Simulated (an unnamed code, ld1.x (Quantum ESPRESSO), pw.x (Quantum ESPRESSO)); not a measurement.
**Equation-of-state test of one TM potential (Mn (Z = 25))**

ld1.x (Quantum ESPRESSO) 7.5 input, shortened:

```
&input
   title='Mn', zed=25., rel=1, dft='PBE', iswitch=3,
   config='[Ar] 3d5 4s0 4p0'
 /
 &inputp
   pseudotype=2, tm=.true., lloc=0,
   nlcc=.true.
 /
3
4P  2  1   0.00   0.00  2.90  2.90  0.0
3D  3  2   5.00   0.00  1.80  1.80  0.0
4S  1  0   0.00   0.00  2.00  2.00  0.0
 &test
   configts(1)='3d5 4s0 4p0'
 /
```

Atomic tests: cutoffs needed: 80 Ry and 120 Ry (the cutoffs (Ry, on a coarse ladder) from which the occupation-weighted sum of valence levels, in a spherical-Bessel basis at the reference potential, stays within 10 and 1 mRy of its value at 400 Ry); ghost test: no extra level below or beside the all-electron valence levels (p, d, s, f tested) (spherical-Bessel basis up to 400 Ry, 20 bohr box); largest excitation error: -454 meV (all-electron minus pseudo) for 3d4 4s0 4p0, out of 7 test configurations.

Crystal test: bcc Mn in pw.x 7.5, no spin, 16³ k-points, Fermi–Dirac smearing 0.01 Ry, cutoffs 145/580 Ry. The reference is all-electron LAPW (unnamed code) with the same functional, mesh and smearing; V0 and B0 come from Birch–Murnaghan fits to the pressures at five volumes. Errors are pseudo minus all-electron; Δ is the rms difference of the E(V) curves that follow from these fits, minima aligned, over ±6 % about the mean V0. Mesh and smearing are coarse, so the numbers serve the comparison and aren't converged zero-temperature values; the lattice is a test structure that the element need not adopt. Spin polarisation and strong correlation are left out, which matters for this element.

All-electron: a0 = 2.787 Å (V0 = 10.82 Å³/atom), B0 = 273.1 GPa.

Problem. How far does the potential miss the all-electron equation of state?

Solution. mean pressure error (GPa): +18.39. The pressure does not cross zero within the volumes sampled, so no fit is given. The largest radius (2.90 bohr) exceeds half the bond length (2.28 bohr), so the spheres overlap, which is one possible source of error among others. This is a poor potential for the solid.

| V (Å³/atom) | P all-electron (GPa) | P pseudo (GPa) |
| --- | --- | --- |
| 10.270 | 16.05 | 38.00 |
| 10.540 | 7.62 | 27.60 |
| 10.810 | 0.27 | 18.48 |
| 11.080 | -6.15 | 10.47 |
| 11.351 | -11.73 | 3.46 |

Problem. At the middle volume, how do free energy and pressure move when the wave cutoff is lowered (ecutrho kept at four times it)?

Solution.

```json
{"cutoff (Ry)": "65", "shift of F (meV/atom)": "+793.5", "shift of P (GPa)": "-83.86"}
{"cutoff (Ry)": "87", "shift of F (meV/atom)": "+19.0", "shift of P (GPa)": "-0.94"}
{"cutoff (Ry)": "116", "shift of F (meV/atom)": "+10.9", "shift of P (GPa)": "-0.00"}
```

Input at the middle volume:

```
&control
  calculation='scf', prefix='x', pseudo_dir='./', outdir='./tmp', tstress=.true., disk_io='low'
/
&system
  ibrav=0, nat=1, ntyp=1, ecutwfc=145, ecutrho=580, nbnd=11,
  occupations='smearing', smearing='fd', degauss=0.01
/
&electrons
  conv_thr=1e-09, mixing_beta=0.4, electron_maxstep=70
/
ATOMIC_SPECIES
Mn 1.0 Mn.UPF
CELL_PARAMETERS angstrom
  -1.39290629 1.39290629 1.39290629
  1.39290629 -1.39290629 1.39290629
  1.39290629 1.39290629 -1.39290629
ATOMIC_POSITIONS crystal
Mn 0.0000 0.0000 0.0000
K_POINTS automatic
16 16 16 0 0 0
```

```bash
pw.x < Mn.scf.in > Mn.scf.out
```

Lines of the output:

```
Message from routine setup:
     using ibrav=0 with symmetry is DISCOURAGED, use correct ibrav instead
     lattice parameter (alat)  =       4.5591  a.u.
     unit-cell volume          =      72.9495 (a.u.)^3
     number of electrons       =         7.00
     number of Kohn-Sham states=           11
     kinetic-energy cutoff     =     145.0000  Ry
     charge density cutoff     =     580.0000  Ry
     scf convergence threshold =      1.0E-09
     Exchange-correlation= PBE
     number of k points=   145  Fermi-Dirac smearing, width (Ry)=  0.0100
     iteration #  1     ecut=   145.00 Ry     beta= 0.40
     total energy              =     -40.44799411 Ry
     estimated scf accuracy    <       5.70719118 Ry
     iteration #  2     ecut=   145.00 Ry     beta= 0.40
     total energy              =     -41.10848466 Ry
     estimated scf accuracy    <       0.12861637 Ry
     iteration #  3     ecut=   145.00 Ry     beta= 0.40
     total energy              =     -41.13982114 Ry
     estimated scf accuracy    <       0.00649453 Ry
     iteration #  4     ecut=   145.00 Ry     beta= 0.40
     total energy              =     -41.14202217 Ry
     estimated scf accuracy    <       0.00527736 Ry
     iteration #  5     ecut=   145.00 Ry     beta= 0.40
     total energy              =     -41.14281137 Ry
     estimated scf accuracy    <       0.00004467 Ry
     iteration #  6     ecut=   145.00 Ry     beta= 0.40
     total energy              =     -41.14282343 Ry
     estimated scf accuracy    <       0.00000179 Ry
     iteration #  7     ecut=   145.00 Ry     beta= 0.40
     total energy              =     -41.14281577 Ry
     estimated scf accuracy    <       0.00002011 Ry
     iteration #  8     ecut=   145.00 Ry     beta= 0.40
     total energy              =     -41.14281930 Ry
     estimated scf accuracy    <       0.00000003 Ry
     iteration #  9     ecut=   145.00 Ry     beta= 0.40
     total energy              =     -41.14281928 Ry
     estimated scf accuracy    <       0.00000002 Ry
     iteration # 10     ecut=   145.00 Ry     beta= 0.40
     total energy              =     -41.14281929 Ry
     estimated scf accuracy    <          8.8E-09 Ry
     iteration # 11     ecut=   145.00 Ry     beta= 0.40
     the Fermi energy is    15.0633 ev
!    total energy              =     -41.14281929 Ry
     estimated scf accuracy    <          4.0E-10 Ry
     smearing contrib. (-TS)   =      -0.00941715 Ry
     The total energy is F=E-TS. E is the sum of the following terms:
     one-electron contribution =      10.38958832 Ry
     hartree contribution      =       3.50880049 Ry
     xc contribution           =     -21.15866841 Ry
     ewald contribution        =     -33.87312255 Ry
     convergence has been achieved in  11 iterations
          total   stress  (Ry/bohr**3)                   (kbar)     P=      184.79
```

The run at the middle volume (145 k-points, 11 iterations) took about 64 s on one core of a shared host (AMD EPYC 7R43 64-Core Processor, 256 threads, 1004 GiB, load 148).
